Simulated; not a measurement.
# BaMn2Sb2 (I4/mmm): equation of state

One table from this session's results is given with a row withheld; the runs are named, their logs left out.

Program: an electronic-structure code. Level of theory: DFT PBE, scalar-relativistic, plane waves, PAW. These are calculated values, not measurements.

Spin polarisation is switched off on purpose; where the compound carries moments, volume, stiffness and gap are then not the real material's.

## The system as given

The structure is tetragonal, space group I4/mmm (No. 139). The conventional cell has a = 4.024 Å, b = 4.024 Å, c = 14.714 Å, α = 90.00°, β = 90.00°, γ = 90.00°. Ba (site symmetry 4/mmm) has 8 Sb at 3.54 Å and 4 Ba at 4.02 Å as nearest neighbours. Mn (site symmetry -4m2) is surrounded by 4 Sb at 2.56 Å and 4 Mn at 2.85 Å. Sb (site symmetry 4mm) has 4 Mn at 2.56 Å as nearest neighbours.

As a file:

```cif
data_structure
_symmetry_space_group_name_H-M 'I4/mmm'
_symmetry_Int_Tables_number 139
_cell_length_a 4.0241
_cell_length_b 4.0241
_cell_length_c 14.7136
_cell_angle_alpha 90.000
_cell_angle_beta 90.000
_cell_angle_gamma 90.000
_cell_volume 238.27
loop_
_atom_site_label
_atom_site_type_symbol
_atom_site_symmetry_multiplicity
_atom_site_Wyckoff_symbol
_atom_site_fract_x
_atom_site_fract_y
_atom_site_fract_z
_atom_site_occupancy
Ba1 Ba 2 a 0.00000 0.00000 0.00000 1
Mn1 Mn 4 d 0.00000 0.50000 0.25000 1
Sb1 Sb 4 e 0.00000 0.00000 0.35704 1
```

An earlier run at PBE left this cell at 23.827 Å³/atom and 0.01 GPa (14×14×14 mesh).

Volume factors to run: 0.980, 1.020, 0.960, 1.040.

Set-up of the first run:

Contents of input.yaml:

```yaml
crystal:
  lattice:
    - [-1.9985635708, 1.9985635708, 7.307437153]
    - [1.9985635708, -1.9985635708, 7.307437153]
    - [1.9985635708, 1.9985635708, -7.307437153]
  atoms:
    - { symbol: Ba, position: [0.0, 0.0, 0.0] }
    - { symbol: Mn, position: [0.75, 0.25, 0.5] }
    - { symbol: Mn, position: [0.25, 0.75, 0.5] }
    - { symbol: Sb, position: [0.3570381719, 0.3570381719, 0.0] }
    - { symbol: Sb, position: [0.6429618281, 0.6429618281, 0.0] }
basis:
  ecutwfc: 420
  ecutrho_ratio: 4
kpoints:
  mp_grid: { grid: [14, 14, 14] }
hamiltonian:
  xc: pbe
scf:
  occupations: { method: gaussian, width: 0.05 }
output:
  forces: true
  stress: true
  eigenvalues: true
relax:
  f_tol: 0.01
  max_steps: 40
  cell: { stress_tol: 0.1, fix: [volume] }
```

Run with:

```sh
> dft run input.yaml --threads 1 --pin off --max-ram 2560MiB --backend cpu --events-out ev --progress --plain --runs-dir out
```

Steps of the session up to this table: Scaling the volume by 0.980; At 1.020 of the relaxed volume; Volume × 0.960; Scaling the volume by 1.040.

One of the session's tables, all rows but one given; the rest of the session is left out.

It belongs to the step «The fit». 

| volume (Å³/atom) | energy (meV/atom) | pressure (GPa) |
| --- | --- | --- |
| 22.874 | 7.77 | 2.73 |
| 23.350 | ? | ? |
| 23.827 | 0.00 | 0.01 |
| 24.303 | 1.72 | -1.14 |
| 24.780 | 6.67 | -2.13 |

Estimate the missing values for volume (Å³/atom) = 23.350.

Worked estimate for «energy (meV/atom)». A straight line through the neighbours (22.874, 7.77) and (23.827, 0.00) gives 7.77 + (0.00 − 7.77) × (23.350 − 22.874) / (23.827 − 22.874) = 3.89; a parabola fitted to 3 rows on both sides gives 2.02.

The run gave: energy (meV/atom): 1.90; pressure (GPa): 1.31. In «energy (meV/atom)» the line misses by +1.99 and the parabola by +0.12.

Limits of these values: Warnings in the runs' records: k point list ram cut.

Cost: 5 of the runs behind this (inputs of 5 atoms) took 2.4 to 5.5 min of wall time each (median 3.1 min), on one thread of Intel Xeon 6975P-C (Granite Rapids). The hosts were shared with other jobs. The program was a development build.
